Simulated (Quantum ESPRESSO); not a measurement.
Runs of Quantum ESPRESSO 7.5 on Si2W. Symmetry: Fm-3m, No. 225, cubic system. The conventional cell has a = 5.748 Å, b = 5.748 Å, c = 5.748 Å, α = 90.00°, β = 90.00°, γ = 90.00°. Around Si (site symmetry -43m) lie 4 W at 2.49 Å. W (site symmetry m-3m) has 8 Si at 2.49 Å as nearest neighbours. The cell was built by a generator and needn't be a form met in nature.

```csv
task,level,potentials or basis,cell,cutoff (eV),smearing,ASE optimiser,gap on the mesh (eV),pressure (GPa)
relaxation of cell and atoms,PBE+D3(BJ),PseudoDojo 0.4.1 SR PBEsol standard,relaxed,1007,fermi-dirac 0.136 eV,FIRE,none,-0.2
single point,PBE,SSSP 1.3 efficiency PBE,as given,748,fermi-dirac 0.05 eV,-,none,(a)
single point,PBE,JTH 2.0 LDA,as given,490,cold 0.05 eV,-,none,11.1
real-space fields,PBEsol+D3(BJ),PseudoDojo 0.4 SR PBEsol stringent,as given,1007,fermi-dirac 0.2 eV,-,none,4.0
single point,SOGGA,GBRV 1.5 PBEsol,as given,612,gaussian 0.136 eV,-,none,4.7
```

Alike in all rows: no spin polarisation; k mesh 8 × 8 × 8.

Task: Fill in the values left out.

Result: (a) 11.7.

Caveats: the potentials were made for another functional, which shifts forces and pressure (some runs); pairwise dispersion overbinds metals, which lowers pressure and volume (some runs); the cutoff is low for these files, which shifts pressure and relaxed volume (some runs); SOGGA exchange is joined with the correlation of PBE here (some runs).

A k mesh can miss the band edges, and the runs leave out spin-orbit coupling on W.

A gap of «none» marks a metal or a gap under the smearing width.

Run times: 5 timed runs behind this (inputs of 3 atoms) took 9.9 s to 4.5 min of wall time each (median 24 s), on one thread of Intel Xeon 6975P-C (Granite Rapids). Among them: PBE single point (2 runs), 9.9 to 29 s each; SOGGA single point, 21 s; PBE+D3(BJ) cell relaxation, 4.5 min. Each time covers all that its run computed. The hosts were shared, so the times are rough.
